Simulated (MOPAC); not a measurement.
# PM7 on KCl: a test of settings

Aim: start from a run with usual settings and see what each changed setting does to the results.

Method: PM7, atoms fixed, no spin polarisation, in MOPAC 23.2.5.

## Step 1: The structure to begin with

It takes space group Fm-3m (No. 225, cubic). The conventional cell has a = 6.290 Å, b = 6.290 Å, c = 6.290 Å, α = 90.00°, β = 90.00°, γ = 90.00°. K (site symmetry m-3m) has 6 Cl at 3.14 Å as nearest neighbours. Around Cl (site symmetry m-3m) lie 6 K at 3.14 Å.

Structure file:

```xyz
2
Lattice="0.0000 3.1448 3.1448 3.1448 0.0000 3.1448 3.1448 3.1448 0.0000" Properties=species:S:1:pos:R:3 pbc="T T T"
K     0.0000    0.0000    0.0000
Cl    3.1448    3.1448    3.1448
```

The structure type (rocksalt) is imposed and need not be the compound's stable one.

## Step 2: The reference run

The gap of PM6 and PM7 is a difference of Hartree-Fock-like orbital energies, with no screening; it often comes out too large, and it hangs on the parameters.

Contents of run.mop:

```
PM7 1SCF GRADIENTS AUX(PRECISION=6) THREADS=1
crystal as a cluster of 2x2x2 conventional cells

K 6.289697 1 0.000000 1 0.000000 1
Cl 9.434545 1 3.144848 1 3.144848 1
K 9.434545 1 3.144848 1 0.000000 1
Cl 12.579393 1 6.289697 1 3.144848 1
K 9.434545 1 0.000000 1 3.144848 1
Cl 12.579393 1 3.144848 1 6.289697 1
K 0.000000 1 0.000000 1 0.000000 1
Cl 3.144848 1 3.144848 1 3.144848 1
K 3.144848 1 3.144848 1 0.000000 1
Cl 6.289697 1 6.289697 1 3.144848 1
K 6.289697 1 6.289697 1 0.000000 1
Cl 9.434545 1 9.434545 1 3.144848 1
K 9.434545 1 9.434545 1 0.000000 1
Cl 12.579393 1 12.579393 1 3.144848 1
K 3.144848 1 0.000000 1 3.144848 1
Cl 6.289697 1 3.144848 1 6.289697 1
K 6.289697 1 3.144848 1 3.144848 1
Cl 9.434545 1 6.289697 1 6.289697 1
K 9.434545 1 6.289697 1 3.144848 1
Cl 12.579393 1 9.434545 1 6.289697 1
K 6.289697 1 0.000000 1 6.289697 1
Cl 9.434545 1 3.144848 1 9.434545 1
K 9.434545 1 3.144848 1 6.289697 1
Cl 12.579393 1 6.289697 1 9.434545 1
K 9.434545 1 0.000000 1 9.434545 1
Cl 12.579393 1 3.144848 1 12.579393 1
K 0.000000 1 6.289697 1 0.000000 1
Cl 3.144848 1 9.434545 1 3.144848 1
K 3.144848 1 9.434545 1 0.000000 1
Cl 6.289697 1 12.579393 1 3.144848 1
K 0.000000 1 3.144848 1 3.144848 1
Cl 3.144848 1 6.289697 1 6.289697 1
K 3.144848 1 6.289697 1 3.144848 1
Cl 6.289697 1 9.434545 1 6.289697 1
K 6.289697 1 9.434545 1 3.144848 1
Cl 9.434545 1 12.579393 1 6.289697 1
K 0.000000 1 0.000000 1 6.289697 1
Cl 3.144848 1 3.144848 1 9.434545 1
K 3.144848 1 3.144848 1 6.289697 1
Cl 6.289697 1 6.289697 1 9.434545 1
K 6.289697 1 6.289697 1 6.289697 1
Cl 9.434545 1 9.434545 1 9.434545 1
K 9.434545 1 9.434545 1 6.289697 1
Cl 12.579393 1 12.579393 1 9.434545 1
K 3.144848 1 0.000000 1 9.434545 1
Cl 6.289697 1 3.144848 1 12.579393 1
K 6.289697 1 3.144848 1 9.434545 1
Cl 9.434545 1 6.289697 1 12.579393 1
K 9.434545 1 6.289697 1 9.434545 1
Cl 12.579393 1 9.434545 1 12.579393 1
K 0.000000 1 9.434545 1 3.144848 1
Cl 3.144848 1 12.579393 1 6.289697 1
K 0.000000 1 6.289697 1 6.289697 1
Cl 3.144848 1 9.434545 1 9.434545 1
K 3.144848 1 9.434545 1 6.289697 1
Cl 6.289697 1 12.579393 1 9.434545 1
K 0.000000 1 3.144848 1 9.434545 1
Cl 3.144848 1 6.289697 1 12.579393 1
K 3.144848 1 6.289697 1 9.434545 1
Cl 6.289697 1 9.434545 1 12.579393 1
K 6.289697 1 9.434545 1 9.434545 1
Cl 9.434545 1 12.579393 1 12.579393 1
K 0.000000 1 9.434545 1 9.434545 1
Cl 3.144848 1 12.579393 1 12.579393 1
Tv 12.579393 1 0.000000 1 0.000000 1
Tv 0.000000 1 12.579393 1 0.000000 1
Tv 0.000000 1 0.000000 1 12.579393 1
```

Started as:

```bash
$ mopac run.mop
```

Standard output, cut to the lines that bear on the results:

```text
[...]
           Empirical Formula: K32 Cl32  =    64 atoms
[...]
     SCF FIELD WAS ACHIEVED
[...]
                                                       MOPAC v23.2.5 Linux
          FINAL HEAT OF FORMATION =      -3305.00437 KCAL/MOL =  -13828.13828 KJ/MOL
          H.o.F. per unit cell    =       -103.28139 KCAL, for 32 unit cells, unit cell = K1 Cl1
          GRADIENT NORM           =         39.76175          =       4.97022 PER ATOM
          IONIZATION POTENTIAL    =         11.554889 EV
          HOMO LUMO ENERGIES (EV) =        -11.555  1.030
          NO. OF FILLED LEVELS    =        128
          MOLECULAR WEIGHT        =       2385.6416         POINT GROUP:  C3v
          VOLUME OF UNIT CELL     =       1990.577 CUBIC ANGSTROMS
          DENSITY                 =          1.990 GRAMS/CC
                              A   =         12.579 ANGSTROMS
                              B   =         12.579 ANGSTROMS
                              C   =         12.579 ANGSTROMS
[...]
                             CARTESIAN COORDINATES
   1    K        6.289697000     0.000000000     0.000000000
   2   Cl        9.434545000     3.144848000     3.144848000
   3    K        9.434545000     3.144848000     0.000000000
   4   Cl       12.579393000     6.289697000     3.144848000
   5    K        9.434545000     0.000000000     3.144848000
   6   Cl       12.579393000     3.144848000     6.289697000
   7    K        0.000000000     0.000000000     0.000000000
   8   Cl        3.144848000     3.144848000     3.144848000
   9    K        3.144848000     3.144848000     0.000000000
  10   Cl        6.289697000     6.289697000     3.144848000
  11    K        6.289697000     6.289697000     0.000000000
  12   Cl        9.434545000     9.434545000     3.144848000
  13    K        9.434545000     9.434545000     0.000000000
[...]
              NET ATOMIC CHARGES AND DIPOLE CONTRIBUTIONS
  ATOM NO.   TYPE          CHARGE      No. of ELECS.   s-Pop       p-Pop       d-Pop
    1          K           0.846186        0.1538     0.00001     0.15380
    2         Cl          -0.846187        7.8462     1.99447     5.85131     0.00041
    3          K           0.846186        0.1538     0.00001     0.15380
    4         Cl          -0.846187        7.8462     1.99447     5.85131     0.00041
    5          K           0.846186        0.1538     0.00001     0.15380
    6         Cl          -0.846187        7.8462     1.99447     5.85131     0.00041
    7          K           0.846183        0.1538     0.00001     0.15380
    8         Cl          -0.846187        7.8462     1.99447     5.85131     0.00041
    9          K           0.846188        0.1538     0.00001     0.15380
   10         Cl          -0.846187        7.8462     1.99447     5.85131     0.00041
   11          K           0.846188        0.1538     0.00001     0.15380
   12         Cl          -0.846187        7.8462     1.99447     5.85131     0.00041
[...]
 * JOB ENDED NORMALLY *
[...]
```

Wall time 3.5 s (1 thread of Arm Neoverse V2, shared host); peak memory 0.048 GiB.

Gap 12.58 eV. The 64 atoms of the cluster fold only a few k-points onto the zone centre, so gap and energy may not be converged in the cluster's size.

## Step 3: Change: CUTOFP = 10

run.mop, as its differences from that of step 2:

```diff
@@ -1,2 +1,2 @@
-PM7 1SCF GRADIENTS AUX(PRECISION=6) THREADS=1
+PM7 1SCF CUTOFP=10 GRADIENTS AUX(PRECISION=6) THREADS=1
 crystal as a cluster of 2x2x2 conventional cells
```

Started as:

```bash
$ mopac run.mop
```

Standard output, cut to the lines that bear on the results:

```text
[...]
           Empirical Formula: K32 Cl32  =    64 atoms
[...]
     SCF FIELD WAS ACHIEVED
[...]
                                                       MOPAC v23.2.5 Linux
          FINAL HEAT OF FORMATION =      -3288.92304 KCAL/MOL =  -13760.85402 KJ/MOL
          H.o.F. per unit cell    =       -102.77885 KCAL, for 32 unit cells, unit cell = K1 Cl1
          GRADIENT NORM           =         40.21802          =       5.02725 PER ATOM
          IONIZATION POTENTIAL    =         11.528403 EV
          HOMO LUMO ENERGIES (EV) =        -11.528  1.003
          NO. OF FILLED LEVELS    =        128
          MOLECULAR WEIGHT        =       2385.6416         POINT GROUP:  C3v
          VOLUME OF UNIT CELL     =       1990.577 CUBIC ANGSTROMS
          DENSITY                 =          1.990 GRAMS/CC
                              A   =         12.579 ANGSTROMS
                              B   =         12.579 ANGSTROMS
                              C   =         12.579 ANGSTROMS
[...]
              NET ATOMIC CHARGES AND DIPOLE CONTRIBUTIONS
  ATOM NO.   TYPE          CHARGE      No. of ELECS.   s-Pop       p-Pop       d-Pop
    1          K           0.844771        0.1552     0.00001     0.15522
    2         Cl          -0.844772        7.8448     1.99444     5.84993     0.00041
    3          K           0.844771        0.1552     0.00001     0.15522
    4         Cl          -0.844772        7.8448     1.99444     5.84993     0.00041
    5          K           0.844771        0.1552     0.00001     0.15522
    6         Cl          -0.844772        7.8448     1.99444     5.84993     0.00041
    7          K           0.844769        0.1552     0.00001     0.15522
    8         Cl          -0.844773        7.8448     1.99444     5.84993     0.00041
    9          K           0.844773        0.1552     0.00001     0.15521
   10         Cl          -0.844773        7.8448     1.99444     5.84993     0.00041
   11          K           0.844773        0.1552     0.00001     0.15521
   12         Cl          -0.844772        7.8448     1.99444     5.84993     0.00041
[...]
 * JOB ENDED NORMALLY *
[...]
```

It took 1.2 s on 1 thread of Arm Neoverse V2, shared host; peak memory 0.047 GiB.

Against the reference run the gap moves by -0.05 eV and the energy by +10.9 meV/atom.

## Step 4: Change: CUTOFP = 40

run.mop, as its differences from that of step 3:

```diff
@@ -1,2 +1,2 @@
-PM7 1SCF CUTOFP=10 GRADIENTS AUX(PRECISION=6) THREADS=1
+PM7 1SCF CUTOFP=40 GRADIENTS AUX(PRECISION=6) THREADS=1
 crystal as a cluster of 2x2x2 conventional cells
```

Started as:

```bash
$ mopac run.mop
```

Standard output, cut to the lines that bear on the results:

```text
[...]
           Empirical Formula: K32 Cl32  =    64 atoms
[...]
     SCF FIELD WAS ACHIEVED
[...]
                                                       MOPAC v23.2.5 Linux
          FINAL HEAT OF FORMATION =      -3298.57077 KCAL/MOL =  -13801.22012 KJ/MOL
          H.o.F. per unit cell    =       -103.08034 KCAL, for 32 unit cells, unit cell = K1 Cl1
          GRADIENT NORM           =         21.73837          =       2.71730 PER ATOM
          IONIZATION POTENTIAL    =         11.544293 EV
          HOMO LUMO ENERGIES (EV) =        -11.544  1.019
          NO. OF FILLED LEVELS    =        128
          MOLECULAR WEIGHT        =       2385.6416         POINT GROUP:  C3v
          VOLUME OF UNIT CELL     =       1990.577 CUBIC ANGSTROMS
          DENSITY                 =          1.990 GRAMS/CC
                              A   =         12.579 ANGSTROMS
                              B   =         12.579 ANGSTROMS
                              C   =         12.579 ANGSTROMS
[...]
              NET ATOMIC CHARGES AND DIPOLE CONTRIBUTIONS
  ATOM NO.   TYPE          CHARGE      No. of ELECS.   s-Pop       p-Pop       d-Pop
    1          K           0.845622        0.1544     0.00001     0.15437
    2         Cl          -0.845623        7.8456     1.99446     5.85076     0.00041
    3          K           0.845622        0.1544     0.00001     0.15437
    4         Cl          -0.845623        7.8456     1.99446     5.85076     0.00041
    5          K           0.845622        0.1544     0.00001     0.15437
    6         Cl          -0.845623        7.8456     1.99446     5.85076     0.00041
    7          K           0.845620        0.1544     0.00001     0.15437
    8         Cl          -0.845623        7.8456     1.99446     5.85076     0.00041
    9          K           0.845624        0.1544     0.00001     0.15436
   10         Cl          -0.845623        7.8456     1.99446     5.85076     0.00041
   11          K           0.845624        0.1544     0.00001     0.15436
   12         Cl          -0.845623        7.8456     1.99446     5.85076     0.00041
[...]
 * JOB ENDED NORMALLY *
[...]
```

Run time: 4.7 s. Hardware: 1 thread of Arm Neoverse V2, shared host; peak memory 0.054 GiB.

Against the reference run the gap moves by -0.02 eV and the energy by +4.4 meV/atom.

## Step 5: Change: method = PM6-ORG

run.mop, as its differences from that of step 4:

```diff
@@ -1,2 +1,2 @@
-PM7 1SCF CUTOFP=40 GRADIENTS AUX(PRECISION=6) THREADS=1
+PM6-ORG 1SCF GRADIENTS AUX(PRECISION=6) THREADS=1
 crystal as a cluster of 2x2x2 conventional cells
```

Started as:

```bash
$ mopac run.mop
```

Standard output, cut to the lines that bear on the results:

```text
[...]
           Empirical Formula: K32 Cl32  =    64 atoms
[...]
     SCF FIELD WAS ACHIEVED
[...]
                                                       MOPAC v23.2.5 Linux
          FINAL HEAT OF FORMATION =      -3919.99388 KCAL/MOL =  -16401.25441 KJ/MOL
          H.o.F. per unit cell    =       -122.49981 KCAL, for 32 unit cells, unit cell = K1 Cl1
          GRADIENT NORM           =         35.36601          =       4.42075 PER ATOM
          IONIZATION POTENTIAL    =         10.311916 EV
          HOMO LUMO ENERGIES (EV) =        -10.312 -2.668
          NO. OF FILLED LEVELS    =        128
          MOLECULAR WEIGHT        =       2385.6416         POINT GROUP:  C3v
          VOLUME OF UNIT CELL     =       1990.577 CUBIC ANGSTROMS
          DENSITY                 =          1.990 GRAMS/CC
                              A   =         12.579 ANGSTROMS
                              B   =         12.579 ANGSTROMS
                              C   =         12.579 ANGSTROMS
[...]
              NET ATOMIC CHARGES AND DIPOLE CONTRIBUTIONS
  ATOM NO.   TYPE          CHARGE      No. of ELECS.   s-Pop       p-Pop       d-Pop
    1          K           0.700702        0.2993     0.00000     0.29930
    2         Cl          -0.700702        7.7007     1.96751     5.73251     0.00068
    3          K           0.700702        0.2993     0.00000     0.29930
    4         Cl          -0.700702        7.7007     1.96751     5.73251     0.00068
    5          K           0.700702        0.2993     0.00000     0.29930
    6         Cl          -0.700702        7.7007     1.96751     5.73251     0.00068
    7          K           0.700701        0.2993     0.00000     0.29930
    8         Cl          -0.700702        7.7007     1.96751     5.73251     0.00068
    9          K           0.700703        0.2993     0.00000     0.29930
   10         Cl          -0.700702        7.7007     1.96751     5.73251     0.00068
   11          K           0.700703        0.2993     0.00000     0.29930
   12         Cl          -0.700702        7.7007     1.96751     5.73251     0.00068
[...]
 * JOB ENDED NORMALLY *
[...]
```

Wall time 3.5 s (1 thread of Arm Neoverse V2, shared host); peak memory 0.056 GiB.

Totals of another method or basis aren't compared here.

## Step 6: Change: method = MNDO

run.mop, as its differences from that of step 5:

```diff
@@ -1,2 +1,2 @@
-PM6-ORG 1SCF GRADIENTS AUX(PRECISION=6) THREADS=1
+MNDO 1SCF GRADIENTS AUX(PRECISION=6) THREADS=1
 crystal as a cluster of 2x2x2 conventional cells
```

Started as:

```bash
$ mopac run.mop
```

Standard output, cut to the lines that bear on the results:

```text
[...]
           Empirical Formula: K32 Cl32  =    64 atoms
[...]
     SCF FIELD WAS ACHIEVED
[...]
                                                       MOPAC v23.2.5 Linux
          FINAL HEAT OF FORMATION =      -4091.64881 KCAL/MOL =  -17119.45860 KJ/MOL
          H.o.F. per unit cell    =       -127.86403 KCAL, for 32 unit cells, unit cell = K1 Cl1
          GRADIENT NORM           =        251.42294          =       31.42787 PER ATOM
          IONIZATION POTENTIAL    =          9.808875 EV
          HOMO LUMO ENERGIES (EV) =         -9.809 -3.522
          NO. OF FILLED LEVELS    =        128
          MOLECULAR WEIGHT        =       2385.6416         POINT GROUP:  C3v
          VOLUME OF UNIT CELL     =       1990.577 CUBIC ANGSTROMS
          DENSITY                 =          1.990 GRAMS/CC
                              A   =         12.579 ANGSTROMS
                              B   =         12.579 ANGSTROMS
                              C   =         12.579 ANGSTROMS
[...]
              NET ATOMIC CHARGES AND DIPOLE CONTRIBUTIONS
  ATOM NO.   TYPE          CHARGE      No. of ELECS.   s-Pop       p-Pop
    1          K           0.262555        0.7374     0.09623     0.64121
    2         Cl          -0.262807        7.2628     1.89586     5.36695
    3          K           0.262555        0.7374     0.09623     0.64121
    4         Cl          -0.262807        7.2628     1.89586     5.36695
    5          K           0.262555        0.7374     0.09623     0.64121
    6         Cl          -0.262807        7.2628     1.89586     5.36695
    7          K           0.262522        0.7375     0.09614     0.64134
    8         Cl          -0.263274        7.2633     1.89575     5.36752
    9          K           0.262589        0.7374     0.09632     0.64109
   10         Cl          -0.263274        7.2633     1.89575     5.36752
   11          K           0.262589        0.7374     0.09632     0.64109
   12         Cl          -0.262338        7.2623     1.89596     5.36638
[...]
 * JOB ENDED NORMALLY *
[...]
```

It took 1.8 s on 1 thread of Arm Neoverse V2, shared host; peak memory 0.021 GiB.

Totals of another method or basis aren't compared here.

## Step 7: Change: ITRY = 3

run.mop, as its differences from that of step 6:

```diff
@@ -1,2 +1,2 @@
-MNDO 1SCF GRADIENTS AUX(PRECISION=6) THREADS=1
+PM7 1SCF ITRY=3 GRADIENTS AUX(PRECISION=6) THREADS=1
 crystal as a cluster of 2x2x2 conventional cells
```

Started as:

```bash
$ mopac run.mop
```

Standard output:

```text
[... start of the log left out ...]
    54      Cl          3.14484800  *   9.43454500  *   9.43454500  *
    55       K          3.14484800  *   9.43454500  *   6.28969700  *
    56      Cl          6.28969700  *  12.57939300  *   9.43454500  *
    57       K          0.00000000  *   3.14484800  *   9.43454500  *
    58      Cl          3.14484800  *   6.28969700  *  12.57939300  *
    59       K          3.14484800  *   6.28969700  *   9.43454500  *
    60      Cl          6.28969700  *   9.43454500  *  12.57939300  *
    61       K          6.28969700  *   9.43454500  *   9.43454500  *
    62      Cl          9.43454500  *  12.57939300  *  12.57939300  *
    63       K          0.00000000  *   9.43454500  *   9.43454500  *
    64      Cl          3.14484800  *  12.57939300  *  12.57939300  *
    65      Tv         12.57939300  *   0.00000000  *   0.00000000  *
    66      Tv          0.00000000  *  12.57939300  *   0.00000000  *
    67      Tv          0.00000000  *   0.00000000  *  12.57939300  *

          THE SCF CALCULATION FAILED.

          UNABLE TO ACHIEVE SELF-CONSISTENCE

 ******************************************************************************
 *                                                                            *
 *     Error and normal termination messages reported in this calculation     *
 *                                                                            *
 * THE SCF CALCULATION FAILED.                                                *
 * UNABLE TO ACHIEVE SELF-CONSISTENCE                                         *
 * JOB ENDED NORMALLY                                                         *
 *                                                                            *
 ******************************************************************************

 TOTAL JOB TIME:             0.86 SECONDS

 == MOPAC DONE ==
```

It took 0.91 s on 1 thread of Arm Neoverse V2, shared host; peak memory 0.048 GiB.

The run did not converge: «UNABLE TO ACHIEVE SELF-CONSISTENCE».

## Step 8: Change: cluster = 1x1x1

Contents of run.mop:

```
PM7 1SCF GRADIENTS AUX(PRECISION=6) THREADS=1
crystal as a cluster of 1x1x1 conventional cells

K 0.000000 1 0.000000 1 0.000000 1
Cl 3.144848 1 3.144848 1 3.144848 1
K 3.144848 1 3.144848 1 0.000000 1
Cl 6.289697 1 6.289697 1 3.144848 1
K 3.144848 1 0.000000 1 3.144848 1
Cl 6.289697 1 3.144848 1 6.289697 1
K 0.000000 1 3.144848 1 3.144848 1
Cl 3.144848 1 6.289697 1 6.289697 1
Tv 6.289697 1 0.000000 1 0.000000 1
Tv 0.000000 1 6.289697 1 0.000000 1
Tv 0.000000 1 0.000000 1 6.289697 1
```

Started as:

```bash
$ mopac run.mop
```

Standard output:

```text
[... start of the log left out ...]

     1         K          0.0000      0.0000      0.0000
     2        Cl          3.1448      3.1448      3.1448
     3         K          3.1448      3.1448      0.0000
     4        Cl          6.2897      6.2897      3.1448
     5         K          3.1448      0.0000      3.1448
     6        Cl          6.2897      3.1448      6.2897
     7         K          0.0000      3.1448      3.1448
     8        Cl          3.1448      6.2897      6.2897

 General Reference for PM7:
 "Optimization of Parameters for Semiempirical Methods VI: More Modifications to the
 NDDO Approximations and Re-optimization of Parameters", J. J. P. Stewart, J. Mol. Mod., 1:32, 19 (2013)

           Empirical Formula: K4 Cl4  =     8 atoms

          Excessive size of lattice vector summation
          To avoid this problem, pack atoms more tightly in the central unit cell (try MAKPOL)
          To over-ride this safety check, add keyword 'GEO-OK'

 ******************************************************************************
 *                                                                            *
 *     Error and normal termination messages reported in this calculation     *
 *                                                                            *
 * Excessive size of lattice vector summation                                 *
 * JOB ENDED NORMALLY                                                         *
 *                                                                            *
 ******************************************************************************

 TOTAL JOB TIME:             0.01 SECONDS

 == MOPAC DONE ==
```

It took 0.04 s on 1 thread of Arm Neoverse V2, shared host; peak memory 0.013 GiB.

The program refused the job: «Excessive size of lattice vector summation».

## Step 9: What moved

| change | ends | gap (eV) | energy (meV/atom) | pressure (GPa) | time |
| --- | --- | --- | --- | --- | --- |
| none | converged | 12.58 | 0 | – | 3.5 s |
| CUTOFP = 10 | converged | -0.05 | +10.9 | – | 1.2 s |
| CUTOFP = 40 | converged | -0.02 | +4.4 | – | 4.7 s |
| method = PM6-ORG | converged | -4.94 | – | – | 3.5 s |
| method = MNDO | converged | -6.30 | – | – | 1.8 s |
| ITRY = 3 | not converged | – | – | – | 0.91 s |
| cluster = 1x1x1 | refused | – | – | – | 0.04 s |

The first row holds values, the others changes from it. Keys are the program's: temperature in eV (tblite) or K (CP2K), cutoffs in Ry, CUTOFP in Å. Among the numerical settings, CUTOFP = 10 moves the energy most (+10.9 meV/atom). 2 of the 6 changes gave no result. The changed runs test settings; they are no properties of the crystal.
